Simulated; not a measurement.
# C on the Ga site, ionised in GaN: vibrations of the impurity

Aim: the local vibrational modes of C on the Ga site, ionised in GaN, and how they hang on mass.

Calculated with an electronic-structure code; DFT LDA, scalar-relativistic, plane waves, PAW; PAW set soft_1.

## Step 1: The host crystal

Symmetry: P6_3mc, No. 186, hexagonal system. Conventional cell: a = 3.190 Å, b = 3.190 Å, c = 5.190 Å, α = 90.00°, β = 90.00°, γ = 120.00°. Nearest to Ga lie 4 N at 1.95 to 1.96 Å. N has 4 Ga at 1.95 to 1.96 Å nearest. Farther neighbours and most contacts between anions are not listed.

## Step 2: Relaxation of the host

The host crystal is relaxed at the same level, and its lengths set those of the cells that follow.

File input.yaml:

```yaml
crystal:
  lattice:
    - [3.19, 0.0, 0.0]
    - [-1.595, 2.7626210381, 0.0]
    - [0.0, 0.0, 5.19]
  atoms:
    - { symbol: Ga, position: [0.3333333333, 0.6666666667, 0.0] }
    - { symbol: Ga, position: [0.6666666667, 0.3333333333, 0.5] }
    - { symbol: "N", position: [0.3333333333, 0.6666666667, 0.378] }
    - { symbol: "N", position: [0.6666666667, 0.3333333333, 0.878] }
kpoints:
  mp_grid: { grid: [12, 12, 6] }
hamiltonian:
  xc: lda
  pseudopotentials: { kind: paw, paw: { folder: soft_1 }, xc_functional: pbe }
scf:
  occupations: { method: gaussian, width: 0.02 }
output:
  forces: true
  stress: true
  eigenvalues: true
relax:
  adjacent_minimum: "off"
  f_tol: 0.002
  max_steps: 60
  cell: { stress_tol: 0.02 }
```

On the command line:

```console
$ dft run input.yaml --threads 16 --pin off --max-ram 40960MiB --backend cpu --events-out ev --progress --plain --runs-dir out
```

Numbers of over 12 decimals in the logs are rounded to 6 here.

The log of the run:

```text
The last accepted step is kept in <dir> (removed where the run ends without a failure and the disk answers)
Engine: dft, aarch64-unknown-linux-gnu
Pseudopotentials: kind: paw
Pseudopotential: Ga, paw, valence charge 13, recommended cutoff 420 eV (normal), soft_1/Ga.paw
Pseudopotential: N, paw, valence charge 5, recommended cutoff 420 eV (normal), soft_1/N.paw
Functional definition: SPW92
[...]
cell:  # Å, volume = 44.2005 Å³
    - [3.151646, 0, 0]
    - [-1.575823, 2.729406, 0]
    - [0, 0, 5.138325]
  atoms:
    - { symbol: Ga, position: [0.333333, 0.666667, 0.000801162] }
    - { symbol: Ga, position: [0.666667, 0.333333, 0.500801] }
    - { symbol: N, position: [0.333333, 0.666667, 0.377199] }
    - { symbol: N, position: [0.666667, 0.333333, 0.877199] }
[key lines of the parts left out:]
SCF converged after 5 iterations
Free energy (F): -8164.198047 eV
Fermi energy:    10.894982 eV
P = ⅓ Tr σ = -0.0020 GPa (-0.020 kbar)
```

Run time: 4.4 s. Hardware: 16 threads of Arm Neoverse V2, shared host; peak memory 0.61 GiB; 56 s of CPU time.

Step by step:

```tsv
step	energy less that of the first step (eV)	largest force component (eV/Å)	pressure (GPa)	volume (Å³)
1	0.0000	0.0666	-6.41	45.74
2	-0.0289	0.0484	-2.62	44.81
3	-0.0354	0.0166	0.17	44.19
4	-0.0353	0.0101	0.01	44.22
5	-0.0353	0.0001	0.00	44.22
6*	-0.0323	0.0000	-0.10	44.22
7	-0.0324	0.0000	0.00	44.20
8*	-0.0323	0.0000	0.00	44.20
```

Relaxation steps marked * repeat the geometry before them on a plane-wave basis chosen anew for their cell, so energy and pressure can jump there.

Forces are held to the 12 operations that the run works with; a distortion that breaks them can't arise in this run.

```tsv
conventional cell, symmetrised	before	after	change
a (Å)	3.190	3.152	-1.2 %
b (Å)	3.190	3.152	-1.2 %
c (Å)	5.190	5.138	-1.0 %
volume (Å³/atom)	11.43	11.05	-3.4 %
```

Final coordinates:

```cif
data_structure
_symmetry_space_group_name_H-M 'P 1'
_symmetry_Int_Tables_number 1
_cell_length_a 3.1516
_cell_length_b 3.1516
_cell_length_c 5.1383
_cell_angle_alpha 90.000
_cell_angle_beta 90.000
_cell_angle_gamma 120.000
_cell_volume 44.20
loop_
_atom_site_label
_atom_site_type_symbol
_atom_site_fract_x
_atom_site_fract_y
_atom_site_fract_z
_atom_site_occupancy
Ga1 Ga 0.33333 0.66667 0.00080 1
Ga2 Ga 0.66667 0.33333 0.50080 1
N3 N 0.33333 0.66667 0.37720 1
N4 N 0.66667 0.33333 0.87720 1
```

This step gave:

```
pressure          : -0.001955 GPa
gap on the k-mesh : 2.134 eV
volume per atom   : 11.05 Å³
```

The largest force component left is 0.010 meV/Å.

(Part 1 of 3 ends here.)

[Logs are printed without paths, hosts, clocks, repeated set-up lines and the standing remarks that a program may print on its own settings, such as how far it seeks lower states.]

[Hosts, paths, dates, database ids (printed as entryN), source tags and the programs' standing remarks are cut or masked in the printed files.]
